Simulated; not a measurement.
Two states of LuCrF6

```
Lu F Cr
1.0
     3.42708    2.04981    2.26693
    -3.40191    2.01718    2.25710
    -0.01567   -4.04696    2.24404
Lu F Cr
1 6 1
Direct
  0.49895 0.50636 0.49641
  0.25974 0.87061 0.25456
  0.26849 0.27287 0.88789
  0.89816 0.27032 0.27362
  0.76105 0.11482 0.73486
  0.11798 0.75572 0.75241
  0.74701 0.71925 0.12051
  0.99877 0.00002 0.02358
```

Method: PBE, with U_eff = 3.31 eV on Cr d (atomic projectors); PAW, plane waves to 420 eV, 4×4×4 (shifted by 0.5, 0, 0 steps) mesh, cold occupations (width 0.1097 eV), atoms fixed.

State A: no moments (no spin polarisation). State B: Cr8 up (collinear spin).

**Question.** Which state is lower, and how do they differ?

**Answer.** State B is lower by 319.5 meV an atom at zero smearing; in free energy at this smearing B lies -318.9 meV an atom from A.

```
state  free energy (meV/atom)  largest moment in a small sphere (μB)  net moment (μB/cell)  gap on mesh (eV)  pressure (GPa)  largest force (eV/Å)
    A                   318.9                                   0.00                  0.00             metal            14.3                  6.39
    B                     0.0                                   2.10                  3.00              2.10            17.2                  7.32
```

Origin: a cell with some sites substituted, so it need not be a known compound. Caveats: an odd or shifted mesh can miss the band edges, so this level's true gap may be smaller; atoms or cell far from equilibrium; odd electron count without spin polarisation, so a magnetic state may lie lower; the k mesh is coarse if the cell is a metal.

Run times: of two timed runs behind this (inputs of 8 atoms), the shorter needed 68 s of wall time and the longer 70 s, on one thread (processor not recorded). The program was a development build.
